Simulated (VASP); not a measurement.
## A VASP 6.6.1 single-point calculation on GeSe

INCAR

```
GGA = PE
EDIFF = 1E-7
LWAVE = .FALSE.
NSW = 0
NBANDS = 17
PREC = Accurate
NELM = 120
LCHARG = .FALSE.
ISIF = 2
ISMEAR = -1
LASPH = .TRUE.
SIGMA = 0.02
IBRION = -1
LREAL = .FALSE.
ENCUT = 520
```

KPOINTS

```
KPOINTS created by Atomic Simulation Environment
0
Gamma
8 8 8
0 0 0
```

POSCAR

```
Ge Se
 1.0000000000000000
     0.0000000000000000    2.7265638485000001    2.7265638485000001
     2.7265638485000001    0.0000000000000000    2.7265638485000001
     2.7265638485000001    2.7265638485000001    0.0000000000000000
 Ge  Se
   1   1
Cartesian
  0.0000000000000000  0.0000000000000000  0.0000000000000000
  2.7265638485000001  2.7265638485000001  2.7265638485000001
```

The recommended PBE PAW datasets give the neutral cell 20 valence electrons.

Command

```
mpirun -np 1 vasp_std
```

Task: How does this run end, and what does it give?

Result: It converged. Results: gap between bands v and c on the k mesh 0.46 eV; least direct gap on the k mesh 0.46 eV; pressure 8.4 GPa. Band v is the last that the valence electrons fill when counted band by band, and c is the next.

OSZICAR

```
N       E                     dE             d eps       ncg     rms          rms(c)
DAV:   1     0.114306485041E+03    0.11431E+03   -0.98625E+03  1067   0.255E+03
DAV:   2     0.492366780248E+01   -0.10938E+03   -0.10570E+03  1090   0.458E+02
DAV:   3    -0.808835663932E+01   -0.13012E+02   -0.12900E+02  1145   0.990E+01
DAV:   4    -0.838631344176E+01   -0.29796E+00   -0.29777E+00  1132   0.149E+01
DAV:   5    -0.838990542990E+01   -0.35920E-02   -0.35919E-02  1261   0.193E+00    0.374E+00
DAV:   6    -0.832892849782E+01    0.60977E-01   -0.14310E-01  1438   0.256E+00    0.229E+00
DAV:   7    -0.832983206117E+01   -0.90356E-03   -0.36323E-02  1144   0.959E-01    0.882E-01
DAV:   8    -0.833104410327E+01   -0.12120E-02   -0.43635E-03  1293   0.751E-01    0.742E-02
DAV:   9    -0.833104504375E+01   -0.94048E-06   -0.40388E-04  1371   0.307E-01    0.337E-02
DAV:  10    -0.833106226358E+01   -0.17220E-04   -0.50744E-05  1215   0.495E-02    0.848E-03
DAV:  11    -0.833106362078E+01   -0.13572E-05   -0.16156E-05  1391   0.600E-02    0.327E-03
DAV:  12    -0.833106340343E+01    0.21734E-06   -0.96706E-07  1064   0.664E-03    0.212E-03
DAV:  13    -0.833106315155E+01    0.25189E-06   -0.16386E-07  1034   0.484E-03    0.729E-04
DAV:  14    -0.833106311539E+01    0.36152E-07   -0.22394E-08   563   0.919E-04
   1 F= -.83310631E+01 E0= -.83310631E+01  d E =-.103795E-06
```

Standard output (part)

```
POSCAR found type information on POSCAR GeSe
 POSCAR found :  2 types and       2 ions
 LDA part: xc-table for (Slater+PW92), standard interpolation
 POSCAR, INCAR and KPOINTS ok, starting setup
 WAVECAR not read
 entering main loop
```

On sound settings PBE gives a gap of 0.46 eV on its mesh and a pressure of 8.4 GPa for the intended cell.

Time and hardware: the VASP run behind this (2 atoms in its input) took 22 s on one MPI rank of Intel Xeon Platinum 8488C. The host was shared with other jobs.
